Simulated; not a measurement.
The cell is Ga4SbAs3 as one 8-atom ordering (P-4m2) on the zincblende lattice; cell and atoms were relaxed with r2SCAN. Space group P-4m2 (No. 115), tetragonal; conventional cell a = 4.096 Å, c = 11.538 Å, 24.20 Å³ an atom. As has 4 Ga at 2.48 Å; Ga has 4 As at 2.47–2.48 Å; As has 4 Ga at 2.47 Å; Ga has 2 As at 2.48 Å and 2 Sb at 2.60 Å; Sb has 4 Ga at 2.60 Å.

```yaml
crystal:
  lattice:
    - [4.09644, 0.00000, 0.00000]
    - [0.00000, 4.09644, 0.00000]
    - [0.00000, 0.00000, 11.53815]
  atoms:
    - { symbol: As, position: [0.00000, 0.00000, 0.24075] }
    - { symbol: Ga, position: [0.00000, 0.50000, 0.12026] }
    - { symbol: As, position: [0.50000, 0.50000, 0.00000] }
    - { symbol: Ga, position: [0.50000, 0.00000, 0.87974] }
    - { symbol: As, position: [0.00000, 0.00000, 0.75925] }
    - { symbol: Ga, position: [0.00000, 0.50000, 0.63871] }
    - { symbol: Sb, position: [0.50000, 0.50000, 0.50000] }
    - { symbol: Ga, position: [0.50000, 0.00000, 0.36129] }
```

The questions ask for values computed with a PAW code on this geometry. No magnetic order. The prototype was imposed, so other structures may be more stable.

Given (6×6×2 mesh): The r2SCAN gap is direct at Γ: 0.54 eV.

(1) Estimate the gap with PBE on 6×6×2.

(2) How does the gap change from r2SCAN to PBE+SOC (6×6×2)?

(3) How does the gap change from r2SCAN to HSE06 (4×4×2)?

Results:

(1) PBE gives a direct gap of 0.10 eV at Γ. The gap differs by -0.44 eV from r2SCAN's.

(2) With PBE+SOC the gap is 0.05 eV and direct, at Γ. (With 0.02 eV of smearing so small a gap leaves both edges partly filled, and it could close between the points sampled.) Spin-orbit coupling itself accounts for -0.046 eV. The gap differs by -0.49 eV from r2SCAN's.

(3) The HSE06 gap is direct at Γ: 0.93 eV. The gap differs by +0.39 eV from r2SCAN's.

Only the levels marked +SOC include spin-orbit coupling.

The meshes of the hybrids are coarse, so their gaps aren't converged to the digits shown.

Small gaps with spin-orbit coupling can be splittings of inverted bands, not the fundamental gap; semilocal functionals often invert bands that the real crystal keeps in order.

Gaps under 0.1 eV (PBE+SOC) can't be told from a closed one: the bands may be in normal order or already inverted, which a gap's size doesn't show.

Time and hardware: 6 timed runs behind this (inputs of 8 atoms) needed 16 s to 2.9 min of wall time each (median 46 s), on 4 threads of Arm Neoverse V1. Among them: r2SCAN single point, 16 s; PBE band structure, 26 s; PBE relaxation, 34 s; r2SCAN relaxation, 58 s; HSE06 single point, 2.9 min. Launch command: `dft run input.yaml --threads 4 --pin off --max-ram 6451MiB --backend cpu --events-out ev --progress --plain --runs-dir out`. This isn't a like-for-like benchmark. The hosts were shared, and the program was a development build.
